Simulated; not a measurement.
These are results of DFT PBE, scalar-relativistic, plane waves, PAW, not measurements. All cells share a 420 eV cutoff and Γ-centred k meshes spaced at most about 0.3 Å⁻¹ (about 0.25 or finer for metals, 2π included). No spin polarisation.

Each guess is relaxed in cell and atoms at zero pressure, on a coarse mesh first where it starts far from rest and then on a converged one. The steps can't lower the symmetry of the start, but it can rise. Energies are static (0 K, no zero-point motion).

Two unrelaxed guesses for GaS5:

A.

```
CELL_PARAMETERS angstrom
0.00000 3.99957 3.99957
3.99957 0.00000 3.99957
3.99957 3.99957 0.00000
ATOMIC_POSITIONS crystal
Ga 0.00000 0.00000 0.00000
S 0.25000 0.25000 0.25000
S 0.12831 0.62390 0.62390
S 0.62390 0.62390 0.62390
S 0.62390 0.62390 0.12831
S 0.62390 0.12831 0.62390
```

B.

```
CELL_PARAMETERS angstrom
5.84282 0.00000 0.00000
-2.92141 5.06003 0.00000
0.00000 0.00000 4.65211
ATOMIC_POSITIONS crystal
Ga 0.00000 0.00000 0.00000
S 0.33333 0.66667 0.00000
S 0.66667 0.33333 0.00000
S 0.50000 0.00000 0.50000
S 0.50000 0.50000 0.50000
S 0.00000 0.50000 0.50000
```

Question: Which guess leads to the lower structure, and by how much?

Answer: B ends lower, by 0.32 eV/atom. A: F-43m at 21.3 Å³/atom → F-43m at 18.6 Å³/atom; B: P6/mmm at 22.9 Å³/atom → P6/mmm at 20.4 Å³/atom. Counting S atoms around Ga (those within 1.25 times the shortest such distance or 1.15 times the sum of covalent radii, 1.27 where that leaves under three; the shortest distance is added where it exceeds 1.18 times the sum of covalent radii), the end of A has Ga 16 from 3.2 Å and the end of B has Ga 18 from 3.7 Å. The end of A holds S–S units of three or more atoms (shortest 2.40 Å); in the end of B the shortest S–S distance is 2.51 Å, near bonding range too. End of A. Conventional cell: a = 7.648 Å. Ga is surrounded by 16 S at 3.21–3.31 Å (long against covalent radii, as for large ions); S on a site of symmetry -43m has 12 S at 3.14 Å and 4 Ga at 3.31 Å (long against covalent radii, as for large ions); S on a site of symmetry 3m has 3 S at 2.40 Å, 6 S at 3.01–3.14 Å and 3 Ga at 3.21 Å. End of B. Conventional cell: a = 6.531 Å, c = 3.306 Å. Ga has 2 Ga at 3.31 Å and 18 S at 3.66–3.77 Å; S on a site of symmetry -6m2 is surrounded by 6 S at 2.51 Å, 2 S at 3.31 Å, 3 Ga at 3.77 Å and 3 S at 3.77 Å; around S on a site of symmetry mmm lie 4 S at 2.51 Å, 6 S at 3.27–3.31 Å and 4 Ga at 3.66 Å.

Ends held by symmetry can be saddle points. Neither end is the lowest form computed: that has space group I-4 (No. 82) and lies 0.37 eV/atom below the better end. Even the lowest of the cells shown lies +0.58 eV/atom against the elements. In P6/mmm, F-43m an odd number of electrons in the primitive cell allows no gap without spin; a larger cell or a magnetic state could open one. Some types were kept out of the candidates beforehand, so the set may lack a known form.
